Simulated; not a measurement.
All numbers below come from an electronic-structure code, DFT PBE, scalar-relativistic, plane waves, PAW. Settings: cutoff 420 eV, Γ-centred meshes spaced at most about 0.3 Å⁻¹, and about 0.25 Å⁻¹ or finer for metals (2π included), Gaussian smearing. No spin polarisation.

All energies are static (0 K, no zero-point motion).

Two forms of LaY₄F were relaxed alike.

1.

```yaml
crystal:
  lattice:
    - [7.64974, 0.00000, 0.00000]
    - [-3.82487, 6.62487, 0.00000]
    - [0.00000, 0.00000, 3.65869]
  atoms:
    - { symbol: La, position: [0.66667, 0.33333, 0.00000] }
    - { symbol: Y, position: [0.33333, 0.66667, 0.00000] }
    - { symbol: Y, position: [0.71014, 0.85507, 0.50000] }
    - { symbol: Y, position: [0.14493, 0.85507, 0.50000] }
    - { symbol: Y, position: [0.14493, 0.28986, 0.50000] }
    - { symbol: F, position: [0.00000, 0.00000, 0.00000] }
```

2.

```yaml
crystal:
  lattice:
    - [6.06589, 0.00000, 0.00000]
    - [-3.03294, 5.25321, 0.00000]
    - [0.00000, 0.00000, 6.02431]
  atoms:
    - { symbol: La, position: [0.00000, 0.00000, 0.00000] }
    - { symbol: Y, position: [0.33333, 0.66667, 0.75698] }
    - { symbol: Y, position: [0.33333, 0.66667, 0.24302] }
    - { symbol: Y, position: [0.66667, 0.33333, 0.75698] }
    - { symbol: Y, position: [0.66667, 0.33333, 0.24302] }
    - { symbol: F, position: [0.00000, 0.00000, 0.50000] }
```

**Question.** Which would you expect to be lower, and how large is the difference?

**Answer.** Cell 1 is lower, by 252 meV/atom. Cell 1 has space group P-6m2 (No. 187), 30.9 Å³/atom and no gap on its mesh; cell 2 has space group P6/mmm (No. 191), 32.0 Å³/atom and no gap. Counting La or Y atoms around F (for each partner element, those within 1.25 times its shortest distance or 1.15 times the sum of covalent radii, where it is the nearest in units of that sum or under 1.3), cell 1 has F 6 and cell 2 has F 2. The denser one is the lower, and pressure would at first widen the difference. In cell 1, La has 2 La at 3.66 Å, 15 Y at 4.25–4.42 Å and 3 F at 4.42 Å; around Y on a site of symmetry -6m2 lie 6 Y at 3.09 Å and 2 Y at 3.66 Å; F has 6 Y at 2.65 Å; 1 more site not described. In cell 2, around La lie 2 F at 3.01 Å and 12 Y at 3.80 Å; around Y lie 2 Y at 2.93–3.10 Å, 3 Y at 3.50 Å, 3 La at 3.80 Å and 3 F at 3.83 Å; F has 2 La at 3.01 Å and 12 Y at 3.83 Å. Both come from invented guesses.

Cells relaxed within their symmetry can be saddle points.
